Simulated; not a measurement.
Level of theory: DFT PBE, scalar-relativistic, plane waves, PAW. All cells share a 420 eV cutoff and Γ-centred k meshes spaced at most about 0.3 Å⁻¹ (about 0.25 or finer for metals, 2π included). Spin is collinear in cells that carry moments; the others ran without spin or lost their moments.

Each guess is relaxed in cell and atoms at zero pressure, on a coarse mesh first where it starts far from rest and then on a converged one. The steps can't lower the symmetry of the start, but it can rise. Energies are static (0 K, no zero-point motion).

Two unrelaxed guesses for AlV₃N₄:

A. (collinear spin from parallel moments)

```xyz
8
Lattice="4.6161 0.0000 0.0000 0.0000 4.6161 0.0000 0.0000 0.0000 4.6161" Properties=species:S:1:pos:R:3 pbc="T T T"
Al    2.3080    2.3080    2.3080
V     2.3080    0.0000    0.0000
V     0.0000    0.0000    2.3080
V     0.0000    2.3080    0.0000
N     3.4620    1.1540    3.4620
N     3.4620    3.4620    1.1540
N     1.1540    1.1540    1.1540
N     1.1540    3.4620    3.4620
```

B. (collinear spin from parallel moments)

```xyz
8
Lattice="3.2641 0.0000 0.0000 0.0000 3.2641 0.0000 0.0000 0.0000 9.2321" Properties=species:S:1:pos:R:3 pbc="T T T"
Al    0.0000    0.0000    4.6161
V     0.0000    0.0000    0.0000
V     1.6320    1.6320    2.3080
V     1.6320    1.6320    6.9241
N     0.0000    0.0000    2.3080
N     1.6320    1.6320    4.6161
N     0.0000    0.0000    6.9241
N     1.6320    1.6320    0.0000
```

Task: Where do they end, and which end is lower?

Result: B ends lower, by 165 meV/atom. A: P-43m at 12.3 Å³/atom → P-43m at 10.8 Å³/atom; B: P4/mmm at 12.3 Å³/atom → P4/mmm at 8.7 Å³/atom. Counting N atoms around Al and V (those within 1.25 times the shortest such distance or 1.15 times the sum of covalent radii, 1.27 where that leaves under three), the end of A has Al 4, V 4 and the end of B has Al 6, V 6. End of A. Conventional cell: a = 4.427 Å. Around Al lie 4 N at 1.89 Å; V is surrounded by 4 N at 1.92 Å; around N lie 1 Al at 1.89 Å and 3 V at 1.92 Å. End of B. Conventional cell: a = 2.892 Å, c = 8.366 Å. Around Al lie 6 N at 2.04 Å, 4 Al at 2.89 Å and 8 V at 3.01 Å; around V on a site of symmetry 4mm lie 5 N at 1.98–2.05 Å, 1 N at 2.21 Å, 8 V at 2.84–2.89 Å and 4 Al at 3.01 Å; around N on a site of symmetry 4/mmm lie 4 Al at 2.04 Å and 2 V at 2.21 Å; 3 more sites not described.

Ends held by symmetry can be saddle points. Another magnetic order may lie lower.
